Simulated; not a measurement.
All numbers below come from DFT PBE, scalar-relativistic, plane waves, PAW. All cells share a 420 eV cutoff and Γ-centred k meshes spaced at most about 0.3 Å⁻¹ (about 0.25 or finer for metals, 2π included). No spin polarisation.

Each guess is relaxed in cell and atoms at zero pressure, on a coarse mesh first where it starts far from rest and then on a converged one. The steps can't lower the symmetry of the start, but it can rise. Energies are static (0 K, no zero-point motion).

Two unrelaxed guesses for Ta2Si2Ge:

A.

```
CELL_PARAMETERS angstrom
5.20013 0.00000 0.00000
0.00000 5.20013 0.00000
0.00000 0.00000 3.58478
ATOMIC_POSITIONS crystal
Ta 0.50000 0.00000 0.50000
Ta 0.00000 0.50000 0.50000
Si 0.00000 0.00000 0.50000
Si 0.50000 0.50000 0.50000
Ge 0.00000 0.00000 0.00000
```

B.

```
CELL_PARAMETERS angstrom
3.81542 0.00000 0.00000
-1.90771 3.30425 0.00000
0.00000 0.00000 7.61695
ATOMIC_POSITIONS crystal
Ta 0.33333 0.66667 0.78757
Ta 0.66667 0.33333 0.21243
Si 0.00000 0.00000 0.19778
Si 0.00000 0.00000 0.80222
Ge 0.00000 0.00000 0.50000
```

Problem. Where do they end, and which end is lower?

Solution. B ends lower, by 0.78 eV/atom. A: P4/mmm at 19.4 Å³/atom → P4/mmm at 23.6 Å³/atom; B: P-3m1 at 19.2 Å³/atom → P-3m1 at 16.8 Å³/atom. Counting Ge or Si atoms around Ta (for each partner element, those within 1.25 times its shortest distance or 1.15 times the sum of covalent radii, where it is the nearest in units of that sum or under 1.3; a plus sign parts groups by distance over the sum of covalent radii), the end of A has Ta 4+4 and the end of B has Ta 6. The end of B holds Si–Si pairs (shortest 2.32 Å); in the end of A the shortest Si–Si distance is 3.51 Å. End of A. Conventional cell: a = 4.958 Å, c = 4.797 Å. Ta has 4 Si at 2.48 Å and 4 Ge at 3.45 Å; Si on its first site is surrounded by 2 Ge at 2.40 Å and 4 Ta at 2.48 Å; around Ge lie 2 Si at 2.40 Å; 1 more site not described. End of B. Conventional cell: a = 3.012 Å, c = 10.684 Å. Around Ta lie 3 Si at 2.63 Å, 3 Ge at 2.81 Å and 6 Ta at 3.01 Å; around Si lie 1 Si at 2.32 Å, 3 Ta at 2.63 Å and 6 Si at 3.01 Å; around Ge lie 6 Ta at 2.81 Å and 6 Ge at 3.01 Å.

Cells without such a test can be saddle points. Shaken at random and relaxed again, the end of B falls into a cell with space group Cm (No. 8), 127 meV/atom lower and the lowest form computed, so it is a saddle point or a shallow minimum. Even the lowest of the cells shown lies +0.04 eV/atom against the elements. These runs have no spin–orbit coupling, which can matter for Ta. Some structure types and database cells were kept out of the candidates from the start, so a known form may be missing.
